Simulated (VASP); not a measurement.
Here is a VASP 6.6.1 calculation.

The input INCAR:

```
PREC = Accurate
ENCUT = 520
EDIFF = 1E-6
ISMEAR = 1
SIGMA = 0.1
LREAL = False
LASPH = True
NELM = 100
ALGO = Fast
ISIF = 2
LWAVE = False
LCHARG = False
LDIPOL = True
IDIPOL = 3
DIPOL = 0.5 0.5 0.501
GGA = PS
IBRION = 2
NSW = 90
EDIFFG = -0.08
```

KPOINTS

```
Automatic mesh
0
Gamma
  10 10 1
```

Contents of POSCAR:

```
TiAl
1.0
    2.8980719928      0.0000000000      0.0000000000
   -1.4490359964      2.5098039967      0.0000000000
    0.0000000000      0.0000000000     28.4342552129
Ti Al
4 4
Selective dynamics
Direct
    0.3333330000      0.6666670000      0.2110130881  F F F
    0.6666670000      0.3333330000      0.2918476615  T T T
    0.3333330000      0.6666670000      0.3726822349  T T T
    0.6666670000      0.3333330000      0.4535168084  T T T
    0.6666670000      0.3333330000      0.5502311404  T T T
    0.3333340000      0.6666660000      0.6298163976  T T T
    0.0000000000      1.0000000000      0.7094016547  T T T
    0.6666670000      0.3333330000      0.7889869119  T T T
```

Potentials or basis: VASP PAW PBE potentials, release 64 (Ti_sv, Al).

The run is started by

```console
$ cat potpaw_PBE.64/Ti_sv/POTCAR potpaw_PBE.64/Al/POTCAR > POTCAR
$ mpirun -np 1 vasp_std > vasp.out
```

(1) What does it give for the energy gained by relaxing?

(2) Estimate the band gap on the k mesh.

## Answers

(1) 13.0 meV/atom.

(2) none (metal or under the smearing width).

The PBEsol relaxation behind this (8 atoms in its input) needed 40 min of wall time on one MPI rank of Intel Xeon 6975P-C (Granite Rapids). The host was shared with other jobs, which can slow a run.
